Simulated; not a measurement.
All numbers below come from DFT PBE, scalar-relativistic, plane waves, PAW. All cells share a 420 eV cutoff and Γ-centred k meshes spaced at most about 0.3 Å⁻¹ (about 0.25 or finer for metals, 2π included). No spin polarisation in the final relaxations.

These are static total energies at zero pressure.

Two relaxed structures of Te3Pb2:

A.

Space group R-3m:H (No. 166). a = 7.484 Å, b = 7.484 Å, c = 23.737 Å, α = 90.00°, β = 90.00°, γ = 120.00°
```tsv
atom	site	symmetry	x	y	z
Te	9d	.2/m	0.1667	0.3333	0.8333
Pb	6c	3m	0.3333	0.6667	0.7477
```

B.

Space group P-4m2 (No. 115). a = 4.685 Å, b = 4.685 Å, c = 8.185 Å, α = 90.00°, β = 90.00°, γ = 90.00°
```
atom  site  symmetry       x       y       z
  Te    1a      -4m2  0.0000  0.0000  0.0000
  Te    2g      2mm.  0.5000  0.0000  0.6768
  Pb    2g      2mm.  0.5000  0.0000  0.2853
```

**Question.** Which form is favoured at zero pressure, and by what margin per atom?

**Answer.** B is lower, by 0.43 eV/atom. A has space group R-3m (No. 166), 76.8 Å³/atom and no gap on its mesh; B has space group P-4m2 (No. 115), 35.9 Å³/atom and no gap. Counting Te atoms around Pb (those within 1.25 times the shortest such distance or 1.15 times the sum of covalent radii, 1.27 where that leaves under three), A has Pb 3 and B has Pb 7. Both come from invented guesses.

No dispersion correction is applied, so the spacing and binding between layers, chains or molecules are poorly described (R-3m), and this can change margins and order among such cells. These runs have no spin–orbit coupling, which can matter for Pb and Te. Cells relaxed within their symmetry can be saddle points.

Time and hardware: of two of the runs behind this (PBE cell relaxation; inputs of 5 atoms), the shorter needed 97 s of wall time and the longer 1.7 min, on one thread of Intel Xeon 6975P-C (Granite Rapids). Launch command: `dft run input.yaml --threads 1 --pin off --max-ram 2560MiB --backend cpu --events-out ev --progress --plain --runs-dir out`. The hosts were shared, and the program was a development build.
